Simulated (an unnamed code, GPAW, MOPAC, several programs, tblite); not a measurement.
**TeWSe (a single layer) from cheap methods to r2SCAN**

TeWSe as a single layer in vacuum is computed with 8 methods, from the cheapest up to r2SCAN.

Program: MOPAC, tblite, GPAW, the unnamed code (versions at each run). Level of theory: no spin polarisation, static lattice; gaps from single points on the cell relaxed beforehand with r²SCAN. These are calculated values, not measurements.

### Step 1. Starting point

The structure is trigonal, space group P3m1 (No. 156). Conventional cell: a = 3.434 Å, b = 3.434 Å, c = 31.468 Å, α = 90.00°, β = 90.00°, γ = 120.00°. Around W (site symmetry 3m) lie 3 Se at 2.55 Å and 3 Te at 2.71 Å. Se (site symmetry 3m) is surrounded by 3 W at 2.55 Å. Te (site symmetry 3m) has 3 W at 2.71 Å as nearest neighbours.

Structure file:

```cif
data_structure
_symmetry_space_group_name_H-M 'P3m1'
_symmetry_Int_Tables_number 156
_cell_length_a 3.4342
_cell_length_b 3.4342
_cell_length_c 31.4682
_cell_angle_alpha 90.000
_cell_angle_beta 90.000
_cell_angle_gamma 120.000
_cell_volume 321.41
loop_
_atom_site_label
_atom_site_type_symbol
_atom_site_symmetry_multiplicity
_atom_site_Wyckoff_symbol
_atom_site_fract_x
_atom_site_fract_y
_atom_site_fract_z
_atom_site_occupancy
W1 W 1 b 0.33333 0.66667 0.28859 1
Se1 Se 1 c 0.66667 0.33333 0.33966 1
Te1 Te 1 c 0.66667 0.33333 0.22975 1
```

The cell holds a single layer (2H monolayer (Janus)) with vacuum along c; the form is built, and need not be the compound's stable one.

**Question.** The methods are PM7, GFN1-xTB (tblite), GFN2-xTB (tblite), PBE/single-zeta, coarse PBE, GLLB-SC, PBE, r2SCAN. What gap does r2SCAN give on this cell, and which other methods (full PBE left aside) come nearest to r2SCAN and farthest in gap?

| quantity | value |
| --- | --- |
| r2SCAN | gap 1.42 eV |
| gap: nearest and farthest of the other methods | GFN1-xTB (tblite), coarse PBE (about 0.12 eV off); GFN2-xTB (tblite) (-0.65 eV) |

What this shows: For the gap (full PBE left aside), GFN1-xTB (tblite), coarse PBE tie for nearest to r2SCAN; GFN2-xTB (tblite) is farthest. A minimal basis or a coarse cutoff and mesh shifts results by its own error, so closeness to r2SCAN can be chance. Cluster runs see only the k-points that fold onto the zone centre, so their gaps can miss the band edges. GLLB-SC is compared with its derivative discontinuity added. PM7 ended in an unphysical state and is left out of the comparison. CPU times on this cell: r2SCAN (66 s). r2SCAN is a yardstick, not the truth: it usually gives gaps below the measured ones. Spin-orbit coupling is left out throughout.

Hardware used for the timed runs behind this: 1 to 2 threads of Arm Neoverse V1. The hosts were shared with other jobs. The unnamed code was a development build.
